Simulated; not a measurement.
# Ionic part of the dielectric constant of TbI3, mode by mode

Level of theory: DFT PBE, scalar-relativistic, plane waves, PAW, and for the lanthanide a 4f-in-core norm-conserving potential. Cutoff 690 eV, 6×6×6 k-points (Γ-centred), fixed occupations. No spin polarisation. Phonons by linear response, acoustic sum rule imposed.

Space group R3m (No. 160), trigonal, a = 13.622 Å, c = 4.008 Å. Tb has 6 I at 3.07 Å and 2 Tb at 4.01 Å; I has 2 Tb at 3.07 Å.

The cell was found from a structure generator's guess, not taken from experiment. Spin–orbit coupling is left out, which matters for heavy elements. Modes under 40 cm⁻¹ are poorly fixed. No dispersion correction is applied, so modes and constants that involve weak contacts between layers, chains or molecules come out too soft.

The primitive cell has V = 214.67 Å³ and ε∞,xx = 2.877. Each polar mode adds Δε = (4.92064×10⁷/V)·S/ν² along x, with S its oscillator strength in e²/amu, ν in cm⁻¹ and V in Å³.

Question: From these modes, find each Δε and ε0,xx.
```tsv
ν (cm⁻¹)	S_xx (e²/amu)
60.91	0.00085
149.70	0.03356
```

Answer:
| ν (cm⁻¹) | Δε |
| --- | --- |
| 60.91 | 0.05 |
| 149.70 | 0.34 |

The sum is 0.39, so ε0,xx = 3.27; the run's tensor has 3.27.

Question: Where do the longitudinal modes lie for a wave vector along x?

Answer: At 61.39, 158.40 cm⁻¹. The Lyddane–Sachs–Teller product Π(ν_LO/ν_TO)² = 1.14 agrees with ε0/ε∞ = 1.14.

The lanthanide is trivalent by construction, without f bands, f moments or other valences.

Timing: the PBE phonon run behind this needed 15 min of wall time on 3 threads of Arm Neoverse V2, with a peak memory of 6.6 GiB. The command was `dft run input.yaml --threads 3 --pin off --max-ram 8448MiB --backend cpu --events-out ev --progress --plain --runs-dir out`. The host was shared, and the program was a development build.
